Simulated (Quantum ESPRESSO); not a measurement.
AlP in Quantum ESPRESSO: convergence with density cutoff

AlP:

```
CELL_PARAMETERS angstrom
3.55923 0.00000 0.00000
0.00000 3.55923 0.00000
0.00000 0.00000 3.55923
ATOMIC_POSITIONS crystal
Al 0.50000 0.50000 0.50000
P 0.00000 0.00000 0.00000
```

The cell was built by a generator and needn't be a form met in nature.

| Item | Value |
| --- | --- |
| Program | Quantum ESPRESSO 7.5 |
| Task | single point |
| Functional | PBE |
| Potentials or basis | SSSP 1.3 efficiency PBE |
| Cutoff | 748 eV |
| Density cutoff | 2993 eV |
| k mesh | 8 × 8 × 8 |
| Occupations | gaussian, width 0.136 eV |
| Spin | no spin polarisation |

These are the settings of the first run; the series varies density cutoff, with any setting tied to it.

Hardware: 1 thread of Arm Neoverse V2 (shared host).

| density cutoff | energy less the tightest run, at zero smearing (meV/atom) | SCF cycles | CPU time (s) | peak memory (GiB) |
| --- | --- | --- | --- | --- |
| 220 Ry | 0.00 | 8 | 9.6 | 0.1 |
| 275 Ry | 0.00 | 8 | 10 | 0.12 |
| 330 Ry | 0.00 | 8 | 12 | 0.15 |
| 385 Ry | 0.00 | 8 | 13 | 0.17 |
| 440 Ry | 0.00 | 8 | 14 | 0.2 |
| 550 Ry | 0.00 | 8 | 17 | 0.27 |
| 660 Ry | 0.00 | 8 | 20 | 0.35 |
| 880 Ry | 0.00 | 8 | 27 | 0.51 |

Against the tightest run, the energy stays within 1 meV/atom from 220 Ry on. The tightest run that finished is the yardstick and may itself not be fully converged.
